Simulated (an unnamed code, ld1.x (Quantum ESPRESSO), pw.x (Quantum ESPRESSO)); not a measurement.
**Si: does the PAW potential hold in the solid?**

silicon (Si), PAW, made with ld1.x (Quantum ESPRESSO) 7.5 (PBE, scalar-relativistic). Core [Ne], reference 3s2 3p0 (charge +2). Waves: 3s (bound): rcut 1.45, rcutus 1.85 bohr; 3s channel at -0.95 Ry: rcut 1.45, rcutus 1.85 bohr; 3p (bound, empty): rcut 1.35, rcutus 1.50 bohr; 3p channel at 0.35 Ry: rcut 1.35, rcutus 1.50 bohr; 3d channel at 0.4 Ry: rcut 1.35, rcutus 1.80 bohr. Local part: all-electron potential smoothed inside 1.40 bohr (lloc = -1). Core correction: Bessel-smoothed model core inside 1.20 bohr. Augmentation charge: PSQ, inside the norm-conserving radii.

Atomic tests: cutoffs needed: 8 Ry and 12 Ry (the cutoffs (Ry, on a coarse ladder) from which the occupation-weighted sum of valence levels, in a spherical-Bessel basis at the reference potential, stays within 10 and 1 mRy of its value at 400 Ry); ghost test: no extra level below or beside the all-electron valence levels (s, p, d, f tested) (spherical-Bessel basis up to 400 Ry, 20 bohr box); largest excitation error: -21 meV (all-electron minus pseudo) for 3s1 3p0, out of 7 test configurations.

Crystal test: fcc Si in pw.x 7.5, no spin, 15³ k-points, Fermi–Dirac smearing 0.01 Ry, cutoffs 40/400 Ry. The reference is all-electron LAPW (unnamed code) with the same functional, mesh and smearing; V0 and B0 come from Birch–Murnaghan fits to the pressures at five volumes. Errors are pseudo minus all-electron; Δ is the rms difference of the E(V) curves that follow from these fits, minima aligned, over ±6 % about the mean V0. Mesh and smearing are coarse, so the numbers serve the comparison and aren't converged zero-temperature values; the lattice is a test structure that the element need not adopt.

All-electron: a0 = 3.869 Å (V0 = 14.48 Å³/atom), B0 = 82.7 GPa.

Problem. How far does the potential miss the all-electron equation of state?

Solution. mean pressure error (GPa): +1.06; a0 (Å): 3.885; a0 error (%): +0.41; B0 error (%): -0.4; Δ (meV/atom): 3.2.

```tsv
V (Å³/atom)	P all-electron (GPa)	P pseudo (GPa)
13.704	5.12	6.40
14.064	2.56	3.72
14.425	0.32	1.37
14.786	-1.65	-0.70
15.146	-3.38	-2.52
```

Problem. At the middle volume, how do free energy and pressure move when the wave cutoff is lowered (ecutrho held at 400 Ry)?

Solution.

```csv
cutoff (Ry),shift of F (meV/atom),shift of P (GPa)
18,+29.4,-0.48
24,+6.5,+0.07
32,+3.9,+0.06
```

The run at the middle volume (120 k-points, 7 iterations) took about 9.2 s on one core of a shared host (Neoverse-V1, 32 threads, 247 GiB, load 17).
